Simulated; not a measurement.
Level of theory: DFT PBE, scalar-relativistic, plane waves, PAW. Settings: cutoff 420 eV, Γ-centred meshes spaced at most about 0.3 Å⁻¹, and about 0.25 Å⁻¹ or finer for metals (2π included), Gaussian smearing. No spin polarisation in the final relaxations.

These are static total energies at zero pressure.

Two forms of Cs3La were relaxed alike.

A.

Space group P6_3/mcm (No. 193). a = 12.487 Å, b = 12.487 Å, c = 6.179 Å, α = 90.00°, β = 90.00°, γ = 120.00°
```csv
atom,site,symmetry,x,y,z
Cs,6g,m2m,0.3399,0.0000,0.2500
La,2b,-3.m,0.0000,0.0000,0.0000
```

B.

Space group Pm-3m (No. 221). a = 6.817 Å, b = 6.817 Å, c = 6.817 Å, α = 90.00°, β = 90.00°, γ = 90.00°
```csv
atom,site,symmetry,x,y,z
Cs,3c,4/mm.m,0.0000,0.5000,0.5000
La,1a,m-3m,0.0000,0.0000,0.0000
```

Question: Which is lower in energy, and by how much?

Answer: A is lower, by 208 meV/atom. A has space group P6_3/mcm (No. 193), 104.3 Å³/atom and no gap on its mesh; B has the Cu3Au (L1_2) type, space group Pm-3m (No. 221), 79.2 Å³/atom and no gap. Counting all near atoms (those within 1.25 times the shortest distance at each site; a plus sign parts nearer from farther groups), A has Cs 2+6, La 2 and B has Cs 12, La 12. The lower one is the more open, so pressure narrows the difference. Even the lower one lies +0.40 eV/atom against the reference forms of the elements (uncorrected), so neither is stable at this level. Both come from invented guesses.

A magnetic state wasn't ruled out in cells without spin, among them P6_3/mcm, Pm-3m. Cells relaxed within their symmetry can be saddle points.

Cost: of two of the runs behind this (PBE cell relaxation; inputs of 4 to 8 atoms), the shorter needed 67 s of wall time and the longer 5.3 min, on one thread of Arm Neoverse V1. Launch command: `dft run input.yaml --threads 1 --pin off --max-ram 2560MiB --backend cpu --events-out ev --progress --plain --runs-dir out`. The hosts were shared, and the program was a development build.
